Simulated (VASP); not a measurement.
# Settings for Bi₂Te₃: Bader charges

Bi₂Te₃, R-3m (no. 166), 5 atoms in the cell. PBE, Bader analysis of the density; PAW potentials Bi_d, Te (PBE set). VASP 6.6.1.

Wanted: Bader charges within 0.02 e; Bader volumes within 2 %.

Bader charges: positive where electrons are lost; found after the run by Yu and Trinkle's weights, with regions from AECCAR0 + AECCAR2 (from CHGCAR where LAECHG is off, as in the naive input) and electrons from CHGCAR.

POSCAR:
```
Bi2Te3
1.0
    2.1930000000      1.2661291403     10.1656666667
   -2.1930000000      1.2661291403     10.1656666667
    0.0000000000     -2.5322582807     10.1656666667
Bi Te
2 3
Direct
    0.6000000000      0.6000000000      0.6000000000
    0.4000000000      0.4000000000      0.4000000000
    0.7905000000      0.7905000000      0.7905000000
    0.2095000000      0.2095000000      0.2095000000
    0.0000000000      0.0000000000      0.0000000000
```

The series start from Fine FFT grid: 162 × 162 × 162; Cutoff ENCUT (eV): 500; k mesh: 6 × 6 × 6; PREC: Accurate. Each series keeps the choices made before it, and each single choice may use up half of a tolerance.

## Fine FFT grid

| Fine FFT grid | Bader charges, largest deviation (e) | Bader volumes, largest deviation against the largest value | SCF iterations | Time (s) |
|---|---|---|---|---|
| 90 × 90 × 90 | 0.003 | 0.13 % | 14 | 180 |
| 120 × 120 × 120 | 0.002 | 0.055 % | 14 | 190 |
| 162 × 162 × 162 (reference) | 0.000 | 0 % | 14 | 268 |

## Cutoff ENCUT (eV)

| Cutoff ENCUT (eV) | Bader charges, largest deviation (e) | Bader volumes, largest deviation against the largest value | SCF iterations | Time (s) |
|---|---|---|---|---|
| 300 | 0.009 | 0.1 % | 14 | 75 |
| 400 | 0.003 | 0.047 % | 14 | 128 |
| 500 | 0.002 | 0.026 % | 14 | 180 |
| 700 (reference) | 0.000 | 0 % | 14 | 374 |

## k mesh

| k mesh | Bader charges, largest deviation (e) | Bader volumes, largest deviation against the largest value | SCF iterations | Time (s) |
|---|---|---|---|---|
| 3 × 3 × 3 | 0.006 | 0.097 % | 14 | 29 |
| 4 × 4 × 4 | 0.001 | 0.042 % | 14 | 43 |
| 6 × 6 × 6 | 0.000 | 0.016 % | 14 | 75 |
| 7 × 7 × 7 | 0.000 | 0.0052 % | 14 | 95 |
| 10 × 10 × 10 (reference) | 0.000 | 0 % | 14 | 215 |

## PREC

| PREC | Bader charges, largest deviation (e) | Bader volumes, largest deviation against the largest value | SCF iterations | Time (s) |
|---|---|---|---|---|
| Accurate | 0.000 | 0 % | 14 | 29 |
| Normal | 0.000 | 0 % | 14 | 20 |

## Question

The rows run from the loosest to the tightest (no order: PREC). For each series: choose the loosest value from which every tighter one stays within half of the tolerance; where there is no order, keep the first row unless others stay within half of the tolerance and take at least 30 % less time, and then take the fastest.

## Answer

- Fine FFT grid: 90 × 90 × 90
- Cutoff ENCUT (eV): 300
- k mesh: 3 × 3 × 3
- PREC: Normal

## All choices together

| Input | Bader charges, largest deviation (e) | Bader volumes, largest deviation against the largest value | Time (s) |
|---|---|---|---|
| pseudo valence density as the reference, default grid (naive) | 0.012 | 0.32 % | 130 |
| chosen settings | 0.003 | 0.17 % | 20 |
| reference settings throughout | 0.000 | 0 % | 1300 |

The tolerance is met.

Values of the reference run: Bader charges: 0.675, 0.675, -0.374, -0.374, -0.602 e; Bader volumes: 27.96, 27.96, 38.16, 38.16, 37.1 Å³.

## The input

INCAR:
```
PREC = Normal ; ENCUT = 300
EDIFF = 1E-6 ; ISMEAR = 0
SIGMA = 0.02 ; LASPH = T
LREAL = F ; ALGO = Normal
NELM = 120 ; LWAVE = F
LCHARG = T ; NBANDS = 32
KPAR = 4 ; GGA = PE
LAECHG = T ; LORBIT = 11
NGXF = 88 ; NGYF = 88
NGZF = 88
```

KPOINTS:
```
Automatic mesh
0
Gamma
  3 3 3
  0 0 0
```

Commands:
```
cat potpaw_PBE.64/Bi_d/POTCAR potpaw_PBE.64/Te/POTCAR > POTCAR
mpirun -np 4 vasp_std > vasp.out
# then, outside VASP: Bader regions from AECCAR0 + AECCAR2, electrons from CHGCAR
```

The naive input happens to agree within the tolerance here, in 130 s.

Limits: the charges usually drift with the spacing of the fine grid, so the finest grid run can still be off by some thousandths to hundredths of an electron.

The chosen input took VASP 6.6.1 20 s on 4 cores (Intel Xeon Platinum 8259CL @ 2.50GHz (Skylake/Cascade Lake)), a shared host.
